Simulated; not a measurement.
The calculation used DFT PBE, scalar-relativistic, plane waves, PAW. Several structures of In2Ge2O3 were relaxed, and the powder pattern of one of them was computed from 10° to 70° in 2θ (λ = 1.5406 Å; lines under 1 % are left out).

Cu Kα1 powder pattern (kinematic, no thermal factors).
2θ (°) (relative intensity): 11.23 (87), 19.60 (46), 22.56 (10), 22.64 (23), 30.06 (100), 34.13 (2), 34.29 (61), 36.19 (12), 39.66 (8), 39.80 (8), 41.44 (30), 41.49 (4), 46.23 (29), 49.16 (11), 50.51 (25), 53.41 (3), 53.53 (6), 54.88 (4), 58.81 (28), 61.41 (15), 62.37 (6), 62.48 (13), 62.65 (5), 65.02 (4), 66.29 (4)

Question: Which structure gives it?
A.

```cif
data_structure
_symmetry_space_group_name_H-M 'P321'
_symmetry_Int_Tables_number 150
_cell_length_a 5.2260
_cell_length_b 5.2260
_cell_length_c 7.8752
_cell_angle_alpha 90.000
_cell_angle_beta 90.000
_cell_angle_gamma 120.000
_cell_volume 186.26
loop_
_atom_site_label
_atom_site_type_symbol
_atom_site_symmetry_multiplicity
_atom_site_Wyckoff_symbol
_atom_site_fract_x
_atom_site_fract_y
_atom_site_fract_z
_atom_site_occupancy
In1 In 2 c 0.00000 0.00000 0.26738 1
Ge1 Ge 2 d 0.33333 0.66667 0.61314 1
O1 O 3 f 0.65437 0.00000 0.50000 1
```

B.

```cif
data_structure
_symmetry_space_group_name_H-M 'R-3m:H'
_symmetry_Int_Tables_number 166
_cell_length_a 5.7837
_cell_length_b 5.7837
_cell_length_c 14.5872
_cell_angle_alpha 90.000
_cell_angle_beta 90.000
_cell_angle_gamma 120.000
_cell_volume 422.59
loop_
_atom_site_label
_atom_site_type_symbol
_atom_site_symmetry_multiplicity
_atom_site_Wyckoff_symbol
_atom_site_fract_x
_atom_site_fract_y
_atom_site_fract_z
_atom_site_occupancy
In1 In 3 b 0.66667 0.33333 0.83333 1
In2 In 3 a 0.00000 0.00000 0.00000 1
Ge1 Ge 6 c 0.33333 0.66667 0.93506 1
O1 O 9 e 0.00000 0.50000 0.00000 1
```

C.

```cif
data_structure
_symmetry_space_group_name_H-M 'P-3m1'
_symmetry_Int_Tables_number 164
_cell_length_a 3.3004
_cell_length_b 3.3004
_cell_length_c 13.7760
_cell_angle_alpha 90.000
_cell_angle_beta 90.000
_cell_angle_gamma 120.000
_cell_volume 129.96
loop_
_atom_site_label
_atom_site_type_symbol
_atom_site_symmetry_multiplicity
_atom_site_Wyckoff_symbol
_atom_site_fract_x
_atom_site_fract_y
_atom_site_fract_z
_atom_site_occupancy
In1 In 2 d 0.33333 0.66667 0.10915 1
Ge1 Ge 2 d 0.33333 0.66667 0.42317 1
O1 O 2 d 0.66667 0.33333 0.17095 1
O2 O 1 a 0.00000 0.00000 0.00000 1
```

D.

```cif
data_structure
_symmetry_space_group_name_H-M 'C2/m'
_symmetry_Int_Tables_number 12
_cell_length_a 12.8493
_cell_length_b 3.2454
_cell_length_c 6.3933
_cell_angle_alpha 90.000
_cell_angle_beta 111.638
_cell_angle_gamma 90.000
_cell_volume 247.82
loop_
_atom_site_label
_atom_site_type_symbol
_atom_site_symmetry_multiplicity
_atom_site_Wyckoff_symbol
_atom_site_fract_x
_atom_site_fract_y
_atom_site_fract_z
_atom_site_occupancy
In1 In 4 i 0.38521 0.00000 0.06835 1
Ge1 Ge 4 i 0.14074 0.00000 0.47164 1
O1 O 4 i 0.19486 0.50000 0.33954 1
O2 O 2 a 0.00000 0.00000 0.00000 1
```

Answer: A. Its strongest line, at 2θ = 30.06°, has d = λ/(2 sin θ) = 2.971 Å and is the (1 0 2) reflection of the conventional P321 cell with a = 5.226 Å, c = 7.875 Å. The others have their strongest lines at 30.9° (B); 37.0° (C); 35.3° (D).

The cells needn't be stable.
